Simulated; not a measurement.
All numbers below come from DFT PBE, scalar-relativistic, plane waves, PAW. Several structures of Ga3F were relaxed, and the powder pattern of one of them was computed from 10° to 70° in 2θ (λ = 1.5406 Å; lines under 1 % are left out).

Cu Kα1 powder pattern (kinematic, no thermal factors).
2θ (°) (relative intensity): 24.33 (24), 34.68 (100), 42.81 (11), 49.85 (69), 56.23 (5), 62.15 (23), 67.77 (6)

Question: Which structure gives it?
1. Space group Pm-3m (No. 221), cubic, a = 4.788 Å. Ga has 2 F at 2.39 Å and 8 Ga at 3.39 Å; around F lie 6 Ga at 2.39 Å.
2. Space group P6_3/mcm (No. 193), hexagonal, a = 5.449 Å, c = 5.454 Å. Ga is surrounded by 2 F at 2.55 Å and 6 Ga at 2.90–2.96 Å; around F lie 6 Ga at 2.55 Å and 2 F at 2.73 Å (long against the sum of covalent radii).
3. Space group Im-3m (No. 229), cubic, a = 5.169 Å. Ga has 2 F at 2.58 Å and 4 Ga at 2.58 Å; F is surrounded by 6 Ga at 2.58 Å (long against the sum of covalent radii).

Answer: 3. Its strongest line, at 2θ = 34.68°, has d = λ/(2 sin θ) = 2.585 Å and is the (2 0 0) reflection of the conventional Im-3m cell with a = 5.169 Å. The others have their strongest lines at 32.4° (1); 36.9° (2).

The cells needn't be stable.
